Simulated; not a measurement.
Settings compared: VF3

Launch command:

```bash
dft run input.yaml --threads 1 --pin off --max-ram 2560MiB --backend cpu --events-out ev --progress --plain --runs-dir out
```

Input:

```yaml
crystal:
  lattice:
    - [3.95992553, 0.0, 0.0]
    - [0.0, 3.95992553, 0.0]
    - [0.0, 0.0, 7.91985107]
  atoms:
    - { symbol: V, position: [0.0, 0.0, 0.0], spin: 1.6 }
    - { symbol: V, position: [0.0, 0.0, 0.5], spin: 1.6 }
    - { symbol: F, position: [0.5, 0.0, 0.0] }
    - { symbol: F, position: [0.5, 0.0, 0.5] }
    - { symbol: F, position: [0.0, 0.5, 0.0] }
    - { symbol: F, position: [0.0, 0.5, 0.5] }
    - { symbol: F, position: [0.0, 0.0, 0.25] }
    - { symbol: F, position: [0.0, 0.0, 0.75] }
kpoints:
  mp_grid: { grid: [5, 5, 3], shift: [0, 0, 0] }
magnetization:
  spin_polarized: true
scf:
  occupations: { method: fermi_dirac, width: 0.0327 }
hamiltonian:
  pseudopotentials: { kind: paw }
  xc: r2scan
basis:
  ecutwfc: 500
output:
  forces: true
  stress: true
  eigenvalues: true
```

Origin of the cell: a known structure type with other elements, at an estimated volume, so it need not be a known compound.

Output of this run (shortened):

```
Pseudopotentials: kind: paw
Pseudopotential: V, paw, valence charge 13, recommended cutoff 500 eV (meta_gga), V.paw
Pseudopotential: F, paw, valence charge 7, recommended cutoff 500 eV (meta_gga), F.paw
Functional definition: r2SCAN
  exchange = r2scan_x(k0 = k0, k1 = k1, a1 = a1)
  correlation = r2scan_c
Crystal: 8 atoms, lattice volume = 124.191 Å³
Basis set: ecut = 500 eV, 3117 PW (Γ), exchange–correlation on 120×120×240 points (64 copies of the dense FFT grid, shifted against one another)
Bands: 44, of which v1, the nominal top of the filled ones, is band 34 counted from 1 (33 counted from 0)
Symmetry: 32 space group operations
Space group: Pm-3m (ITA 221), of the structure as read, at distance tolerance 5.0e-5 Å
[… 9 lines left out …]
Initial density: superposition of atomic densities (chi_scale 0.1, normalization cell, long waves kept (reshape's long-wave potential 0.02 eV rms))
Starting moments: Σ|m| = 3.2 μB on 2 of 8 sites
Functional: x = r2scan, c = r2scan; τ floored in thin density (d = 2e-4 eV/Å³)
SCF iter   1: F=—  HF=-10702.369780 eV  Δρ=8.41e-2  dr2=1.64e1  dr2_τ=1.28e-1  dr2_m=1.03e0  M=4.000 μB ∫|m|=4.108 μB
SCF iter   2: F=—  HF=-10701.277010 eV  Δρ=2.85e-2  dr2=4.67e0  dr2_τ=5.21e-2  dr2_m=1.31e-2  M=4.000 μB ∫|m|=4.084 μB  defer=43  κ⁻¹=1.0e0(r=1)
SCF iter   3: F=—  HF=-10700.698018 eV  Δρ=1.09e-2  dr2=4.98e-1  dr2_τ=7.25e-3  dr2_m=1.00e-2  M=4.000 μB ∫|m|=4.078 μB  defer=57  κ⁻¹=7.2e-2(r=2)
SCF iter   4: F=—  HF=-10700.817300 eV  Δρ=5.86e-3  dr2=7.92e-2  dr2_τ=2.07e-3  dr2_m=1.18e-3  M=4.000 μB ∫|m|=4.100 μB  defer=62  κ⁻¹=7.4e-3(r=3)
SCF iter   5: F=—  HF=-10701.001491 eV  Δρ=1.21e-2  dr2=8.23e-2  dr2_τ=2.94e-3  dr2_m=3.44e-2  M=4.000 μB ∫|m|=4.170 μB  defer=62
[… 19 lines left out …]
SCF iter  25: F=—  HF=-10700.946039 eV  Δρ=7.79e-5  dr2=2.81e-6  dr2_τ=1.29e-7  dr2_m=1.83e-6  M=4.000 μB ∫|m|=4.169 μB  defer=61  κ⁻¹=3.9e-7(r=7)
SCF iter  26: F=—  HF=-10700.946073 eV  Δρ=1.87e-5  dr2=2.70e-7  dr2_τ=1.90e-8  dr2_m=5.31e-8  M=4.000 μB ∫|m|=4.168 μB  defer=61  κ⁻¹=1.4e-7(r=8)
SCF iter  27: F=—  HF=-10700.946079 eV  Δρ=1.00e-5  dr2=6.47e-8  dr2_τ=4.11e-9  dr2_m=1.19e-8  M=4.000 μB ∫|m|=4.168 μB  defer=61  κ⁻¹=1.6e-6(r=8)
SCF iter  28: F=—  HF=-10700.946081 eV  Δρ=2.53e-6  dr2=4.41e-9  dr2_τ=2.88e-10  dr2_m=3.21e-10  M=4.000 μB ∫|m|=4.168 μB  defer=61  κ⁻¹=1.9e-7(r=8)
SCF iter  29: F=-10700.946081 eV  HF=-10700.946081 eV  Δρ=8.75e-7  dr2=9.94e-10  dr2_τ=4.52e-11  dr2_m=8.54e-11  M=4.000 μB ∫|m|=4.168 μB
an SCF along what the orbitals of the run's state read of its open shells (or to have them read: on a GPU, or by another smearing), with 30 of the crystal's symmetry operations given up (38 k […]
SCF converged after 2 iterations
Stability not told: the lowest value that the SCF's own minimisation read on its close, 8.3e-2 (residual 7.4e-4), is positive but too near zero to vouch for directions that it does not look a […]
Magnetization: 4.0000 μB (36.0000 up, 32.0000 down)
Absolute magnetization: 4.0992 μB (∫|ρ↑−ρ↓|, with the PAW one-centre terms)
Spin contamination: 0.0122 ħ² per cell (⟨S²⟩ above its minimum at these occupations)
Per-site moments (μB) at R_I (Å): [(1.579664, 0.816735), (1.579664, 0.816735), (0.022013, 0.816735), (0.022013, 0.816735), (0.022106, 0.816735), (0.022106, 0.816735), (0.002220, 0.816735), (0.002220, 0.816735)]
Free energy (F): -10701.085076 eV
Harris-Foulkes:  -10701.085076 eV  (|F-HF|=3.86e-10)
Internal energy: -10701.084671 eV  (E = F + TS)
E sigma→0 (E₀):  -10701.084874 eV
Entropy (-TS):   -0.000405 eV (-0.051 meV/atom)
Fermi energy:    3.131904 eV
--- Per-component energies (eV) ---
  E_band       = -1038.507917
  E_kinetic    = 1902.660624
  E_local      = -7901.430455  (includes V_loc(G=0)·N_el)
  E_nonlocal   = 347.264135
  E_hartree    = 3207.209692
  E_xc         = -722.687338
  E_vxc        = -1056.345224  (∫ρ·V_xc dr)
  E_paw        = -3459.861539  (= ΣΔE_a)
  E_vpaw       = -820.687510  (= ΣTr[D̂ρ^β])
  E_aug_tail   = 0.006879  (compensation charges beyond the density's cutoff)
  E_vtau       = 75.597704  (kinetic-family band-sum trace: ∫τ·v_τ [+ j·A + Jᵃ·Aᵃ] dr)
  E_ewald      = -4073.526759
  E_core_change = -0.719911  (= ΣΔE_core)
[… 7 lines left out …]
  atom   4  F      0.000000     0.000000     0.000000
  atom   5  F      0.000000     0.000000     0.000000
  atom   6  F      0.000000     0.000000     0.000000
  atom   7  F      0.000000     0.016901     0.000000
  atom   8  F      0.000000    -0.016901     0.000000
  max |Σ_I F_I| component: 0.0 eV/Å
--- Stress (GPa, compression-positive) ---
       -6.801687       0.000000      -0.017163
        0.000000      -6.803359       0.000000
       -0.017324       0.000000      -8.277259
  P = ⅓ Tr σ = -7.2941 GPa (-72.941 kbar)
```

The same input was run again with these changes:

1. `kpoints.mp_grid.shift` [0, 0, 0] → [0.5, 0.5, 0.5]; `scf.occupations.method` fermi_dirac → cold; `scf.occupations.width` 0.0327 → 0.025
2. `scf.occupations.width` 0.0327 → 0.3; `kpoints.mp_grid.shift` [0, 0, 0] → [0.5, 0.5, 0.5]

```
 run        end  SCF iterations  P (GPa)  max force component (eV/Å)  moment (μB)  ΔE(σ→0) (meV/atom)
base  converged              54    -7.29                       0.017         4.00                   0
   1  converged              95    -7.97                       0.367         4.00               10.36
   2  converged              12    -7.97                       0.000         4.00               -1.37
```

Energies are compared only where functional, datasets, charge and starting cell are the same.

Not properties of the system: run 2 (too coarse or loose: `scf.occupations.width` = 0.3).

Caveats of the base run: one start, so the magnetic state may not be the lowest.

Run 1: the k mesh is coarse if the cell is a metal.
Run 2: the k mesh is coarse if the cell is a metal; wide smearing.

The base run took 16 min on 1 thread of Arm Neoverse V2 (shared host), peak memory 1.4 GiB, from the program's own first density.
